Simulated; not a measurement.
**YSi (CsCl type): how the settings move a single-point run**

Question: which choices in the input matter for YSi (CsCl type)?

Program: an electronic-structure code. Level of theory: reference: DFT PBE, scalar-relativistic, plane waves, PAW. These are calculated values, not measurements.

2 further runs of the same task are left out: 1 that didn't finish, 1 set aside as unsound or not needed. Runs told in other sessions of the task aren't counted.

## 1. The starting structure

Symmetry: Pm-3m, No. 221, cubic system. Conventional cell: a = 3.540 Å, b = 3.540 Å, c = 3.540 Å, α = 90.00°, β = 90.00°, γ = 90.00°. Around Y (site symmetry m-3m) lie 8 Si at 3.07 Å. Around Si (site symmetry m-3m) lie 8 Y at 3.07 Å.

Structure file:

```
CELL_PARAMETERS angstrom
3.54036 0.00000 0.00000
0.00000 3.54036 0.00000
0.00000 0.00000 3.54036
ATOMIC_POSITIONS crystal
Y 0.00000 0.00000 0.00000
Si 0.50000 0.50000 0.50000
```

## 2. Baseline

File input.yaml:

```yaml
crystal:
  lattice:
    - [3.5403574092, 0.0, 0.0]
    - [0.0, 3.5403574092, 0.0]
    - [0.0, 0.0, 3.5403574092]
  atoms:
    - { symbol: "Y", position: [0.0, 0.0, 0.0] }
    - { symbol: Si, position: [0.5, 0.5, 0.5] }
basis:
  ecutwfc: 420
  ecutrho_ratio: 4
kpoints:
  mp_grid: { grid: [10, 10, 10] }
hamiltonian:
  xc: pbe
scf:
  occupations: { method: gaussian, width: 0.05 }
output:
  forces: true
  stress: true
  eigenvalues: true
```

Run with:

```console
$ dft run input.yaml --threads 2 --pin off --max-ram 2662MiB --backend cpu --events-out ev --progress --plain --runs-dir out
```

The main lines of its log:

```text
[...]
Basis set: ecut = 420 eV, 847 PW (Γ), exchange–correlation on 48×48×48 points (8 copies of the dense FFT grid, shifted against one another)
[...]
k-points: 56 of 1000
[...]
SCF iter   1: F=—  HF=-4485.336498 eV  |F-HF|=—  |Δ(HF+E_count)|=         —  Δρ=3.11e-3  dr2=9.04e-3  ethr=1.77e-3  ⟨swp⟩=5.0  Hψ=3905  notcnv=0
preconditioner: auto → none  [metal: Δε(μ)=0.016 eV  Ē_g=6.337 eV  σ=0.050 eV  W_gap=0.17  n_scr=6 (ndim 8)  ℏωp=14.7 eV  f_vac=0.000  D(μ)=3.05/eV (n_scr^D=26)  sad-step TF]
SCF iter   2: F=—  HF=-4485.334626 eV  |F-HF|=—  |Δ(HF+E_count)|=   1.87e-3  Δρ=1.43e-3  dr2=1.45e-3  ethr=6.03e-5  ⟨swp⟩=1.2  Hψ=1155  notcnv=0
[...]
SCF iter   5: F=-4485.334434 eV  HF=-4485.334434 eV  |F-HF|=3.44e-8  |Δ(HF+E_count)|=   1.31e-7  Δρ=9.18e-6  dr2=5.08e-8  ethr=3.83e-9  ⟨swp⟩=2.8  Hψ=1014  notcnv=0
SCF iter   6: F=-4485.334434 eV  HF=-4485.334434 eV  |F-HF|=9.32e-10  |Δ(HF+E_count)|=   7.68e-9  Δρ=1.74e-6  dr2=1.65e-9  ethr=3.39e-10  ⟨swp⟩=3.7  Hψ=2383  notcnv=0
[...]
SCF converged after 6 iterations
Free energy (F): -4485.334434 eV
[...]
E sigma→0 (E₀):  -4485.332371 eV
[...]
Fermi energy:    10.478554 eV
[...]
  P = ⅓ Tr σ = -0.0046 GPa (-0.046 kbar)
[...]
```

Wall time 0.86 s (2 threads of Arm Neoverse V2, shared host); peak memory 0.31 GiB.

## 3. Changing settings: basis.precision f64, xc revpbe, eigensolver.kind davidson

input.yaml: that of step 2 with these lines changed.

```diff
@@ -11,2 +11,3 @@
   ecutrho_ratio: 4
+  precision: f64
 kpoints:
@@ -14,5 +15,6 @@
 hamiltonian:
-  xc: pbe
+  xc: revpbe
 scf:
   occupations: { method: gaussian, width: 0.05 }
+  eigensolver: { kind: davidson }
 output:
@@ -20,2 +22 @@
   stress: true
-  eigenvalues: true
```

Run with:

```console
$ dft run input.yaml --threads 2 --pin off --max-ram 2662MiB --backend cpu --events-out ev --progress --plain --runs-dir out
```

Log (excerpt; [...] marks lines left out):

```text
Warning: RAYON_NUM_THREADS=2 ignored (pool sized by the plan → 2); use --threads N
[...]
Pseudopotentials: kind: paw
Pseudopotential: Y, paw, valence charge 11, recommended cutoff 420 eV (normal), Y.paw
Pseudopotential: Si, paw, valence charge 4, recommended cutoff 420 eV (normal), Si.paw
Functional definition: revPBE
[...]
Crystal: 2 atoms, lattice volume = 44.375 Å³
Basis set: ecut = 420 eV, 847 PW (Γ), exchange–correlation on 48×48×48 points (8 copies of the dense FFT grid, shifted against one another)
Bands: 12, of which v1, the nominal top of the filled ones, is band 8 counted from 1 (7 counted from 0)
Symmetry: 48 space group operations
Space group: Pm-3m (ITA 221), of the structure as read, at distance tolerance 3.5e-5 Å
k-points: 56 of 1000
[...]
SCF iter   1: F=—  HF=-4492.353133 eV  |F-HF|=—  |Δ(HF+E_count)|=         —  Δρ=2.93e-3  dr2=7.10e-3  ethr=1.77e-3  ⟨swp⟩=5.7  Hψ=2800  notcnv=1
[...]
SCF iter   6: F=-4492.352262 eV  HF=-4492.352262 eV  |F-HF|=1.74e-9  |Δ(HF+E_count)|=   6.67e-8  Δρ=3.71e-6  dr2=2.89e-9  ethr=1.84e-10  ⟨swp⟩=4.6  Hψ=1795  notcnv=0
[...]
SCF converged after 6 iterations
Free energy (F): -4492.352262 eV
[...]
E sigma→0 (E₀):  -4492.350199 eV
Entropy (-TS):   -0.004126 eV (-2.063 meV/atom)
Fermi energy:    10.553520 eV
[...]
--- Forces (eV/Å), atoms counted from 1 ---
  atom   1  Y     -0.00000000     0.00000000    -0.00000000
  atom   2  Si    -0.00000000     0.00000000     0.00000000
[...]
--- Stress (GPa, compression-positive) ---
        1.323845       0.000000       0.000000
        0.000000       1.323845      -0.000000
       -0.000000      -0.000000       1.323845
  P = ⅓ Tr σ = 1.3238 GPa (13.238 kbar)
```

Wall time 0.91 s (2 threads of Arm Neoverse V2, shared host); peak memory 0.3 GiB.

Total energies don't compare across a change of functional; the pressure goes from 0.0 to 1.3 GPa. At this fixed cell a higher pressure means that this functional prefers a larger volume than the reference.

## 4. Variant: mp_grid.grid [7, 7, 7]

input.yaml: that of step 2 with these lines changed.

```diff
@@ -12,3 +12,3 @@
 kpoints:
-  mp_grid: { grid: [10, 10, 10] }
+  mp_grid: { grid: [7, 7, 7] }
 hamiltonian:
@@ -20,2 +20 @@
   stress: true
-  eigenvalues: true
```

Run with:

```console
$ dft run input.yaml --threads 2 --pin off --max-ram 2662MiB --backend cpu --events-out ev --progress --plain --runs-dir out
```

Log (excerpt; [...] marks lines left out):

```text
Warning: RAYON_NUM_THREADS=2 ignored (pool sized by the plan → 2); use --threads N
[...]
Pseudopotentials: kind: paw
Pseudopotential: Y, paw, valence charge 11, recommended cutoff 420 eV (normal), Y.paw
Pseudopotential: Si, paw, valence charge 4, recommended cutoff 420 eV (normal), Si.paw
Functional definition: PBE
[...]
Crystal: 2 atoms, lattice volume = 44.375 Å³
Basis set: ecut = 420 eV, 847 PW (Γ), exchange–correlation on 48×48×48 points (8 copies of the dense FFT grid, shifted against one another)
Bands: 12, of which v1, the nominal top of the filled ones, is band 8 counted from 1 (7 counted from 0)
Symmetry: 48 space group operations
Space group: Pm-3m (ITA 221), of the structure as read, at distance tolerance 3.5e-5 Å
k-points: 20 of 343
[...]
SCF iter   1: F=—  HF=-4485.369565 eV  |F-HF|=—  |Δ(HF+E_count)|=         —  Δρ=1.78e-3  dr2=1.48e-3  ethr=1.77e-3  ⟨swp⟩=5.1  Hψ=1398  notcnv=0
[...]
SCF iter   6: F=-4485.369381 eV  HF=-4485.369381 eV  |F-HF|=6.40e-9  |Δ(HF+E_count)|=   2.37e-8  Δρ=3.19e-6  dr2=7.84e-9  ethr=2.12e-10  ⟨swp⟩=2.0  Hψ=824  notcnv=0
[...]
SCF converged after 6 iterations
Free energy (F): -4485.369381 eV
[...]
E sigma→0 (E₀):  -4485.368064 eV
Entropy (-TS):   -0.002635 eV (-1.317 meV/atom)
Fermi energy:    10.545551 eV
[...]
--- Forces (eV/Å), atoms counted from 1 ---
  atom   1  Y     -0.00000000    -0.00000000     0.00000000
  atom   2  Si    -0.00000000    -0.00000000     0.00000000
[...]
--- Stress (GPa, compression-positive) ---
       -0.387766       0.000000       0.000000
       -0.000000      -0.387766       0.000000
       -0.000000       0.000000      -0.387766
  P = ⅓ Tr σ = -0.3878 GPa (-3.878 kbar)
```

Wall time 0.46 s (2 threads of Arm Neoverse V2, shared host); peak memory 0.27 GiB.

Changing the k-point mesh moves the energy by -17.5 meV/atom, and the pressure goes from 0.0 to -0.4 GPa. The energy is not variational in the mesh, so the sign tells nothing. The variant is not converged in its settings.

## 5. Changed: basis.precision f64, eigensolver.kind davidson

input.yaml: that of step 2 with these lines changed.

```diff
@@ -11,2 +11,3 @@
   ecutrho_ratio: 4
+  precision: f64
 kpoints:
@@ -17,2 +18,3 @@
   occupations: { method: gaussian, width: 0.05 }
+  eigensolver: { kind: davidson }
 output:
@@ -20,2 +22 @@
   stress: true
-  eigenvalues: true
```

Run with:

```console
$ dft run input.yaml --threads 2 --pin off --max-ram 2662MiB --backend cpu --events-out ev --progress --plain --runs-dir out
```

Log (excerpt; [...] marks lines left out):

```text
Warning: RAYON_NUM_THREADS=2 ignored (pool sized by the plan → 2); use --threads N
[...]
Pseudopotentials: kind: paw
Pseudopotential: Y, paw, valence charge 11, recommended cutoff 420 eV (normal), Y.paw
Pseudopotential: Si, paw, valence charge 4, recommended cutoff 420 eV (normal), Si.paw
Functional definition: PBE
[...]
Crystal: 2 atoms, lattice volume = 44.375 Å³
Basis set: ecut = 420 eV, 847 PW (Γ), exchange–correlation on 48×48×48 points (8 copies of the dense FFT grid, shifted against one another)
Bands: 12, of which v1, the nominal top of the filled ones, is band 8 counted from 1 (7 counted from 0)
Symmetry: 48 space group operations
Space group: Pm-3m (ITA 221), of the structure as read, at distance tolerance 3.5e-5 Å
k-points: 56 of 1000
[...]
SCF iter   1: F=—  HF=-4485.336015 eV  |F-HF|=—  |Δ(HF+E_count)|=         —  Δρ=2.98e-3  dr2=7.94e-3  ethr=1.77e-3  ⟨swp⟩=5.7  Hψ=2798  notcnv=1
[...]
SCF iter   6: F=-4485.334434 eV  HF=-4485.334434 eV  |F-HF|=4.42e-8  |Δ(HF+E_count)|=   4.60e-7  Δρ=6.81e-6  dr2=5.27e-8  ethr=1.25e-8  ⟨swp⟩=3.3  Hψ=1241  notcnv=0
[...]
SCF converged after 6 iterations
Free energy (F): -4485.334434 eV
[...]
E sigma→0 (E₀):  -4485.332371 eV
Entropy (-TS):   -0.004126 eV (-2.063 meV/atom)
Fermi energy:    10.478563 eV
[...]
--- Forces (eV/Å), atoms counted from 1 ---
  atom   1  Y     -0.00000000     0.00000000    -0.00000000
  atom   2  Si    -0.00000000     0.00000000    -0.00000000
[...]
--- Stress (GPa, compression-positive) ---
       -0.004211       0.000000      -0.000000
       -0.000000      -0.004211      -0.000000
        0.000000      -0.000000      -0.004211
  P = ⅓ Tr σ = -0.0042 GPa (-0.042 kbar)
```

Wall time 0.86 s (2 threads of Arm Neoverse V2, shared host); peak memory 0.3 GiB.

Energy and cycle count are those of the reference, so the change (arithmetic precision and solver) left the result and the number of cycles as they were.

## 6. Changing settings: xc_grid 1, chi_scale 0.0

input.yaml: that of step 2 with these lines changed.

```diff
@@ -11,2 +11,3 @@
   ecutrho_ratio: 4
+  xc_grid: 1
 kpoints:
@@ -17,2 +18,3 @@
   occupations: { method: gaussian, width: 0.05 }
+  initial_density: { chi_scale: 0.0 }
 output:
@@ -20,2 +22 @@
   stress: true
-  eigenvalues: true
```

Run with:

```console
$ dft run input.yaml --threads 2 --pin off --max-ram 2662MiB --backend cpu --events-out ev --progress --plain --runs-dir out
```

Log (excerpt; [...] marks lines left out):

```text
Warning: RAYON_NUM_THREADS=2 ignored (pool sized by the plan → 2); use --threads N
[...]
Pseudopotentials: kind: paw
Pseudopotential: Y, paw, valence charge 11, recommended cutoff 420 eV (normal), Y.paw
Pseudopotential: Si, paw, valence charge 4, recommended cutoff 420 eV (normal), Si.paw
Functional definition: PBE
[...]
Crystal: 2 atoms, lattice volume = 44.375 Å³
Basis set: ecut = 420 eV, 847 PW (Γ)
Bands: 12, of which v1, the nominal top of the filled ones, is band 8 counted from 1 (7 counted from 0)
Symmetry: 48 space group operations
Space group: Pm-3m (ITA 221), of the structure as read, at distance tolerance 3.5e-5 Å
k-points: 56 of 1000
[...]
SCF iter   1: F=—  HF=-4485.472674 eV  |F-HF|=—  |Δ(HF+E_count)|=         —  Δρ=2.27e-2  dr2=4.92e-1  ethr=3.10e-3  ⟨swp⟩=5.0  Hψ=3780  notcnv=0
[...]
SCF iter   7: F=-4485.334526 eV  HF=-4485.334526 eV  |F-HF|=1.15e-10  |Δ(HF+E_count)|=   1.09e-8  Δρ=9.72e-7  dr2=3.95e-10  ethr=1.29e-10  ⟨swp⟩=2.0  Hψ=2114  notcnv=0
[...]
SCF converged after 7 iterations
Free energy (F): -4485.334526 eV
[...]
E sigma→0 (E₀):  -4485.332463 eV
Entropy (-TS):   -0.004127 eV (-2.063 meV/atom)
Fermi energy:    10.478570 eV
[...]
--- Forces (eV/Å), atoms counted from 1 ---
  atom   1  Y     -0.00000000    -0.00000000    -0.00000000
  atom   2  Si     0.00000000     0.00000000     0.00000000
[...]
--- Stress (GPa, compression-positive) ---
       -0.005416       0.000000       0.000000
        0.000000      -0.005416      -0.000000
        0.000000      -0.000000      -0.005416
  P = ⅓ Tr σ = -0.0054 GPa (-0.054 kbar)
```

It took 0.94 s on 2 threads of Arm Neoverse V2, shared host; peak memory 0.29 GiB.

Changing the numerical grids and start leaves the energy as it was (0.0 meV/atom).

## 7. Side by side

| run | ending | energy change | pressure (GPa) | gap (eV) | force (eV/Å) | cycles | time |
| --- | --- | --- | --- | --- | --- | --- | --- |
| reference | converged | 0 | 0.0 | 0.00 | 0.00 | 6 | 0.86 s |
| 1: basis.precision f64, xc revpbe, eigensolver.kind davidson | converged | not comparable | 1.3 | 0.00 | 0.00 | 6 | 0.91 s |
| 2: mp_grid.grid [7, 7, 7] | converged | -17.5 meV/atom | -0.4 | 0.00 | 0.00 | 6 | 0.46 s |
| 3: basis.precision f64, eigensolver.kind davidson | converged | 0.0 meV/atom | 0.0 | 0.00 | 0.00 | 6 | 0.86 s |
| 4: xc_grid 1, chi_scale 0.0 | converged | 0.0 meV/atom | 0.0 | 0.00 | 0.00 | 7 | 0.94 s |

Residual by cycle in the longest SCF loop of each run; runs are numbered as in the table. The quantity is the density residual dr2, in eV.

| cycle | reference | run 1 | run 2 | run 3 | run 4 |
| --- | --- | --- | --- | --- | --- |
| 1 | 0.00904 | 0.0071 | 0.00148 | 0.00794 | 0.492 |
| 2 | 0.00145 | 0.00219 | 3.9e-4 | 0.00193 | 0.146 |
| 3 | 5.3e-5 | 1.4e-5 | 4.8e-5 | 3.0e-5 | 0.00181 |
| 4 | 5.7e-7 | 8.0e-6 | 2.3e-6 | 1.2e-5 | 1.9e-4 |
| 5 | 5.1e-8 | 2.8e-8 | 3.2e-8 | 1.9e-6 | 3.5e-6 |
| 6 | 1.7e-9 | 2.9e-9 | 7.8e-9 | 5.3e-8 | 1.9e-8 |
| 7 | - | - | - | - | 3.9e-10 |

**Reading.** Of the converged runs whose energies compare with the reference's, «mp_grid.grid [7, 7, 7]» moves the energy most (-17.5 meV/atom).
